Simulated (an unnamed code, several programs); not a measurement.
Wurtzite CdO, relaxed with PBE in the unnamed code (plane waves, PAW): it is hexagonal, P6_3mc (No. 186); a = 3.670 Å, c = 5.797 Å in the conventional setting, 16.90 Å³ an atom. Cd is surrounded by 4 O at 2.22–2.24 Å; O is surrounded by 4 Cd at 2.22–2.24 Å. The cell was then scaled with its shape and fractional coordinates held, which makes it stiffer than a relaxed compression. Simulation only: spin-unpolarised, and no claim that this is the phase found in nature.

```
V (Å³/atom)  E (meV/atom)
     15.888         19.80
     16.395          4.66
     16.902          0.00
     17.916         15.68
```

Question: Pass a cubic E = c₀ + c₁u + c₂u² + c₃u³, with u = V − 16.775 Å³, through these points.

Answer: c₀ = 0.27, c₁ = -4.397, c₂ = 18.038, c₃ = -2.0590 (meV and Å³).

Question: Where is the minimum, and what bulk modulus follows?

Answer: dE/du = 0 at u = +0.125, so V₀ = 16.90 Å³. B = V₀ d²E/dV² = 16.90 × (2c₂ + 6c₃u) = 16.90 × 34.538 = 584 meV/Å³, and 1 meV/Å³ is 0.16022 GPa: 94 GPa. A third-order Birch-Murnaghan fit to all five points gives 16.90 Å³ and 92 GPa.

Question: Predict the energy and the pressure at the withheld volume, 17.409 Å³.

Answer: With u = +0.634: E ≈ 4.21 meV and P = −dE/dV ≈ -2.56 GPa. The run gives 4.18 meV and, from its stress, -2.55 GPa.

Run times: 5 of the runs behind this (PBE single point; inputs of 4 atoms) needed 1.6 to 2 s of wall time each (median 1.9 s), on 2 threads of Intel Xeon Platinum 8259CL (Skylake/Cascade Lake). Launch command: `dft run input.yaml --threads 2 --pin off --max-ram 3686MiB --backend cpu --events-out ev --progress --plain --runs-dir out`. The hosts were shared, so the times are rough. The unnamed code was a development build.
